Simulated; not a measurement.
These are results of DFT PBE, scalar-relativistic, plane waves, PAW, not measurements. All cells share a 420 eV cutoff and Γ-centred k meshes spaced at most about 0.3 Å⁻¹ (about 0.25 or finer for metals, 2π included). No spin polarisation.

Each guess is relaxed in cell and atoms at zero pressure, on a coarse mesh first where it starts far from rest and then on a converged one. The steps can't lower the symmetry of the start, but it can rise. Energies are static (0 K, no zero-point motion).

Two unrelaxed guesses for In5O:

A.

```
In O
1.0
     4.84692    0.00000    0.00000
    -2.42346    4.19755    0.00000
     0.00000    0.00000    6.45273
In O
5 1
Cartesian
  0.0000 0.0000 4.9212
  0.0000 0.0000 1.5316
  2.4235 0.0000 3.2264
  -1.2117 2.0988 3.2264
  1.2117 2.0988 3.2264
  0.0000 0.0000 3.2264
```

B.

```
In O
1.0
     3.80815    2.19863    2.82732
    -3.80815    2.19863    2.82732
     0.00000   -4.39727    2.82732
In O
5 1
Cartesian
  1.9041 -1.0993 2.8273
  0.0000 2.1986 2.8273
  -1.9041 -1.0993 2.8273
  0.0000 0.0000 6.7795
  0.0000 0.0000 1.7025
  0.0000 0.0000 4.2410
```

**Question.** Do they relax into the same structure? If not, which is lower?

**Answer.** No. B ends lower, by 151 meV/atom. A: P6/mmm at 21.9 Å³/atom → P6/mmm at 44.8 Å³/atom; B: R-3m at 23.7 Å³/atom → R-3m at 24.2 Å³/atom. Counting In atoms around O (those within 1.25 times the shortest such distance or 1.15 times the sum of covalent radii, 1.27 where that leaves under three; the shortest distance is added where it exceeds 1.18 times the sum of covalent radii), the end of A has O 2 and the end of B has O 6 from 2.7 Å. End of A. Conventional cell: a = 6.091 Å, c = 8.366 Å. Around In on a site of symmetry 6mm lie 1 O at 2.17 Å, 6 In at 3.74 Å, 1 In at 4.02 Å and 1 In at 4.34 Å; In on a site of symmetry mmm has 2 O at 3.05 Å, 4 In at 3.05 Å and 4 In at 3.74 Å; O is surrounded by 2 In at 2.17 Å and 6 In at 3.05 Å. End of B. Conventional cell: a = 6.797 Å, c = 10.899 Å. Around In on a site of symmetry 2/m lie 2 O at 2.67 Å, 2 In at 2.97 Å and 4 In at 3.40 Å; In on a site of symmetry 3m has 1 In at 2.79 Å and 3 In at 2.97 Å; O is surrounded by 6 In at 2.67 Å.

Ends held by symmetry can be saddle points. Weakly bound directions are ill-defined at this level, which has no dispersion term (P6/mmm), and this can change margins and order among such cells.
